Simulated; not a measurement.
# Sn$_{3}$O under pressure

Method: DFT PBE, scalar-relativistic, plane waves, PAW. Cutoff 420 eV, 6×6×6 k-points (Γ-centred), Fermi-Dirac smearing of 0.15 eV. No spin polarisation. Phonons by linear response, acoustic sum rule imposed.

Relaxed structure:
```cif
data_structure
_symmetry_space_group_name_H-M 'P 1'
_symmetry_Int_Tables_number 1
_cell_length_a 7.1241
_cell_length_b 7.1241
_cell_length_c 7.1241
_cell_angle_alpha 47.999
_cell_angle_beta 47.999
_cell_angle_gamma 47.999
_cell_volume 182.93
loop_
_atom_site_label
_atom_site_type_symbol
_atom_site_fract_x
_atom_site_fract_y
_atom_site_fract_z
_atom_site_occupancy
Sn1 Sn 0.08146 0.41854 0.75000 1
Sn2 Sn 0.75000 0.08146 0.41854 1
Sn3 Sn 0.41854 0.75000 0.08146 1
Sn4 Sn 0.91854 0.58146 0.25000 1
Sn5 Sn 0.25000 0.91854 0.58146 1
Sn6 Sn 0.58146 0.25000 0.91854 1
O1 O 0.50000 0.50000 0.50000 1
O2 O 0.00000 0.00000 0.00000 1
```

Its imaginary modes show that this cell, built by swapping an element in a database structure, isn't a minimum of the energy. In a metal, frequencies and elastic constants depend on the k mesh and the smearing, soft modes and shear constants most. Spin–orbit coupling is left out, which matters for heavy elements. A semilocal functional can close a gap that the real compound has.

The cell is relaxed again at 5 and 15 GPa. How do volume, gap and optical modes at Γ (cm⁻¹, counted from the lowest optical one; a degenerate one stands once) change?

## Answers

```tsv
	0 GPa	5 GPa	15 GPa
V/V0	1.000	0.923	0.827
gap (eV)	0.00	0.00	0.00
mode 1	194i	167i	208i
mode 3	152i	126i	166i
mode 4	26i	25	79i
mode 5	26i	25	32
mode 6	19	40	32
mode 7	19	40	55
mode 8	36	43	55
mode 9	36	43	60
mode 10	66	82	68
mode 12	72	85	119
mode 13	77	88	119
mode 14	77	91	124
mode 15	79	91	132
mode 16	96	109	140
mode 17	99	121	145
mode 18	113	149	145
mode 19	113	149	149
mode 20	141	155	149
mode 21	179	169	166
```

Timing: 3 timed runs behind this (PBE phonon) needed 4.1 to 6.7 min of wall time each, on 2 threads of Intel Xeon 6975P-C (Granite Rapids) or Intel Xeon Platinum 8488C (Sapphire Rapids). Launch command: `dft run input.yaml --threads 2 --pin off --max-ram 7168MiB --backend cpu --events-out ev --progress --plain --runs-dir out`. The hosts were shared with other jobs. The program was a development build.
